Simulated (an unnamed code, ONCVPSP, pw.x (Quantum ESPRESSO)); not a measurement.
**pw.x on bcc Ra: one setting changed**

Potential: optimised norm-conserving Vanderbilt (ONCV), ONCVPSP 4.0.1.1 (patched build), PBE; core [Xe] 4f14 5d10, reference 6s2 6p6 7s2; waves: 6s+7s: rc 2.70 bohr, ncon 3, nbas 6, qcut 3.4 1/bohr, 2 projectors; 6p: rc 3.60 bohr, ncon 3, nbas 6, qcut 4 1/bohr, 2 projectors, debl 0.4 Ha; d scattering state at 0.24 Ha: rc 2.95 bohr, ncon 4, nbas 7, qcut 3 1/bohr, 2 projectors, debl 1.5 Ha; local part: polynomial inside 2.15 bohr (lpopt 5, dvloc0 6 Ha); core correction: none. In the p channel the program set the typed energies aside and used -0.609, 0.250 Ha. In the d channel the program set the typed energies aside and used 0.050, 1.550 Ha.

The reference run (k-mesh 9³, cutoffs 35/140 Ry, Fermi–Dirac 0.01 Ry, mixing_beta 0.4, conv_thr 1e-9, no spin) gives 0.40 GPa at 68.232 Å³/atom, where all-electron LAPW gives 0.34 GPa. This run, with its own iteration cap, changes conv_thr to 1.0, a wrong or extreme entry chosen on purpose.

```
&control
  calculation='scf', prefix='x', pseudo_dir='./', outdir='./tmp', tstress=.true., disk_io='none'
/
&system
  ibrav=0, nat=1, ntyp=1, ecutwfc=35, ecutrho=140, nbnd=12,
  occupations='smearing', smearing='fd', degauss=0.01
/
&electrons
  conv_thr=1, mixing_beta=0.4, electron_maxstep=70
/
ATOMIC_SPECIES
Ra 1.0 Ra.UPF
CELL_PARAMETERS angstrom
  -2.57420247 2.57420247 2.57420247
  2.57420247 -2.57420247 2.57420247
  2.57420247 2.57420247 -2.57420247
ATOMIC_POSITIONS crystal
Ra 0.0000 0.0000 0.0000
K_POINTS automatic
9 9 9 0 0 0
```

```bash
pw.x < Ra.scf.in > Ra.scf.out
```

Problem. How does the run end?

Solution. It converges in 1 iterations; the free energy moves by +5.6 meV/atom and the pressure by -3.02 GPa. The result is not a property of the crystal.

```
Message from routine setup:
     using ibrav=0 with symmetry is DISCOURAGED, use correct ibrav instead
     lattice parameter (alat)  =       8.4256  a.u.
     unit-cell volume          =     460.4524 (a.u.)^3
     number of electrons       =        10.00
     number of Kohn-Sham states=           12
     kinetic-energy cutoff     =      35.0000  Ry
     charge density cutoff     =     140.0000  Ry
     scf convergence threshold =      1.0E+00
     Exchange-correlation= PBE
     number of k points=    35  Fermi-Dirac smearing, width (Ry)=  0.0100
     iteration #  1     ecut=    35.00 Ry     beta= 0.40
     the Fermi energy is     6.0478 ev
!    total energy              =     -49.21765473 Ry
     estimated scf accuracy    <       0.00163741 Ry
     smearing contrib. (-TS)   =      -0.00508088 Ry
     The total energy is F=E-TS. E is the sum of the following terms:
     one-electron contribution =     -12.89483290 Ry
     hartree contribution      =       7.96683797 Ry
     xc contribution           =      -6.87883029 Ry
     ewald contribution        =     -37.40574863 Ry
     convergence has been achieved in   1 iterations
          total   stress  (Ry/bohr**3)                   (kbar)     P=      -26.17
     Message from routine punch:
     Nothing written, as per user request (disk_io='none')
```

The run took about 4.2 s on one core of a shared host (Neoverse-N1, 64 threads, 124 GiB, load 59).

The version of Quantum ESPRESSO was 7.5.
